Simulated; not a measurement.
A relaxed cell of AlIn5As6 is given with its symmetry left out. The cell was found from a structure generator's guess, not taken from experiment.

Theory: DFT PBE, scalar-relativistic, plane waves, PAW. Cutoff 420 eV, Γ-centred mesh, Gaussian smearing, no spin polarisation.

```cif
data_structure
_symmetry_space_group_name_H-M 'P 1'
_symmetry_Int_Tables_number 1
_cell_length_a 4.3186
_cell_length_b 4.3186
_cell_length_c 21.1848
_cell_angle_alpha 90.000
_cell_angle_beta 90.000
_cell_angle_gamma 120.000
_cell_volume 342.17
loop_
_atom_site_label
_atom_site_type_symbol
_atom_site_fract_x
_atom_site_fract_y
_atom_site_fract_z
_atom_site_occupancy
Al1 Al 0.00000 0.00000 0.50019 1
In1 In 0.00000 0.00000 0.00006 1
In2 In 0.33333 0.66667 0.83024 1
In3 In 0.66667 0.33333 0.66065 1
In4 In 0.33333 0.66667 0.33982 1
In5 In 0.66667 0.33333 0.16988 1
As1 As 0.33333 0.66667 0.95641 1
As2 As 0.66667 0.33333 0.78668 1
As3 As 0.00000 0.00000 0.61708 1
As4 As 0.33333 0.66667 0.46678 1
As5 As 0.66667 0.33333 0.29599 1
As6 As 0.00000 0.00000 0.12623 1
```

Energies over the elements count from the elements' standard structures at the same level, with no fitted energy shifts.

Question: Find its symmetry and describe it.

Answer: P3m1 (No. 156), with Al and In ordered on zinc blende sites. Conventional cell: a = 4.319 Å, c = 21.185 Å. Al is surrounded by 4 As at 2.48–2.59 Å; In on its first site is surrounded by 4 As at 2.66–2.67 Å; around In on its second site lie 4 As at 2.66–2.67 Å; As on its first site is surrounded by 4 In at 2.66–2.67 Å; 8 more sites not described.

Question: How far does it lie from the elements in energy?

Answer: −0.27 eV/atom. It lies below the elements, which doesn't yet make it stable against other compounds or structures.

Question: Is it a metal?

Answer: There is no gap on the 12×12×2 mesh, but valence and conduction bands meet within 0.015 eV, so at this level it has a zero gap rather than a metal's Fermi surface.

The last run used a 12×12×2 mesh (in the run's order of axes) for its 12-atom cell and Gaussian smearing of 0.10 eV. The zero gap may come from the functional, which often closes small gaps. The reference form of As is held partly by dispersion forces, which this level lacks. A later test with randomly moved atoms came back to the same energy, though modes that don't fit the test's cell weren't probed.

Wall times with 12 atoms in the input, where recorded: PBE single point, 3 s; PBE cell relaxation, 43 s. They ran on 4 threads of Intel Xeon 6975P-C (Granite Rapids). Launch command: `dft run input.yaml --threads 4 --pin off --max-ram 8192MiB --backend cpu --events-out ev --progress --plain --runs-dir out`. Each time covers all that its run computed. The hosts were shared, so the times are rough. The program was a development build.
